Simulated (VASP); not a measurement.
The system is In3GaCu4Se8.

```
Ga In Cu Se
1.0
     2.86571    2.86571   -5.75826
     2.86571    2.86571    5.75826
     5.73141   -5.73141    0.00000
Ga In Cu Se
1 3 4 8
Direct
  0.50000 0.50000 0.00000
  0.00000 0.00000 0.50000
  0.00000 0.50000 0.25000
  0.50000 0.00000 0.75000
  0.00000 0.00000 0.00000
  0.50000 0.50000 0.50000
  0.00000 0.50000 0.75000
  0.50000 0.00000 0.25000
  0.11369 0.36369 0.98869
  0.61369 0.86369 0.48869
  0.63631 0.38631 0.73869
  0.13631 0.88631 0.23869
  0.63631 0.88631 0.01131
  0.13631 0.38631 0.51131
  0.61369 0.36369 0.26131
  0.11369 0.86369 0.76131
```

The cell was built by a generator and needn't be a form met in nature.

| Quantity | Value |
| --- | --- |
| Program | VASP 6.6.1 |
| Task | relaxation of cell and atoms |
| Functional | PBEsol |
| Potentials or basis | VASP PAW PBE potentials, release 64 (Ga_d, In_d, Cu, Se) |
| Cutoff | 600 eV |
| k mesh | 6 × 6 × 4 |
| Occupations | gaussian, width 0.03 eV |
| Spin | no spin polarisation |

At the start: pressure 0.1 GPa; volume 23.64 Å³/atom.

Question: Where does the relaxation end?

Answer: Over 19 steps the energy falls by 17.2 meV/atom and the volume is 23.48 Å³/atom (-0.7 %); space group C2 (No. 5, to 0.05 Å).

The path:
```csv
step,energy change (eV),largest force (eV/Å),pressure (GPa),volume (Å³)
1,0.0000,0.8668,0.08,378.31
2,-0.1671,0.5137,-0.30,378.99
3,-0.2462,0.1667,-0.66,379.86
4,-0.2617,0.1163,0.46,373.23
5,-0.2629,0.1159,0.21,374.60
6,-0.2696,0.0887,0.12,375.15
7,-0.2719,0.0779,-0.03,375.92
8,-0.2721,0.0620,0.01,375.77
9,-0.2734,0.0348,-0.06,375.99
10,-0.2736,0.0221,-0.08,376.10
11,-0.2737,0.0236,0.09,375.19
12,-0.2738,0.0229,0.04,375.51
13,-0.2741,0.0135,0.01,375.61
14,-0.2741,0.0212,-0.01,375.67
15,-0.2743,0.0145,0.02,375.62
16,-0.2744,0.0126,0.04,375.52
17,-0.2745,0.0103,-0.02,375.85
18,-0.2745,0.0100,-0.03,375.83
19,-0.2745,0.0080,-0.01,375.75
```

Final structure:
```yaml
crystal:
  lattice:
    - [2.85799, 2.85869, -5.74779]
    - [2.85799, 2.85869, 5.74779]
    - [5.71708, -5.71848, 0.00000]
  atoms:
    - { symbol: Ga, position: [0.50079, 0.49921, 0.00000] }
    - { symbol: In, position: [0.99962, 0.00038, 0.50000] }
    - { symbol: In, position: [0.00047, 0.50029, 0.24586] }
    - { symbol: In, position: [0.49971, 0.99953, 0.75414] }
    - { symbol: Cu, position: [0.99801, 0.00199, 0.00000] }
    - { symbol: Cu, position: [0.50152, 0.49848, 0.50000] }
    - { symbol: Cu, position: [0.99730, 0.49711, 0.75545] }
    - { symbol: Cu, position: [0.50289, 0.00270, 0.24455] }
    - { symbol: Se, position: [0.12901, 0.36318, 0.98320] }
    - { symbol: Se, position: [0.60656, 0.86113, 0.48276] }
    - { symbol: Se, position: [0.63577, 0.39670, 0.74708] }
    - { symbol: Se, position: [0.14262, 0.89324, 0.23256] }
    - { symbol: Se, position: [0.63682, 0.87099, 0.01680] }
    - { symbol: Se, position: [0.13887, 0.39344, 0.51724] }
    - { symbol: Se, position: [0.60330, 0.36423, 0.25292] }
    - { symbol: Se, position: [0.10676, 0.85738, 0.76744] }
```

Caveat: the PAW data sets were made with another functional, which shifts forces and pressure a little; the run has no spin polarisation.

Run time: the PBEsol cell relaxation behind this (16 atoms in its input) took 1.7 h of wall time on 8 MPI ranks of Intel Xeon Platinum 8488C (Sapphire Rapids). Command: `mpirun -np 8 vasp_std > vasp.out`. The host was shared with other jobs, which can slow a run.
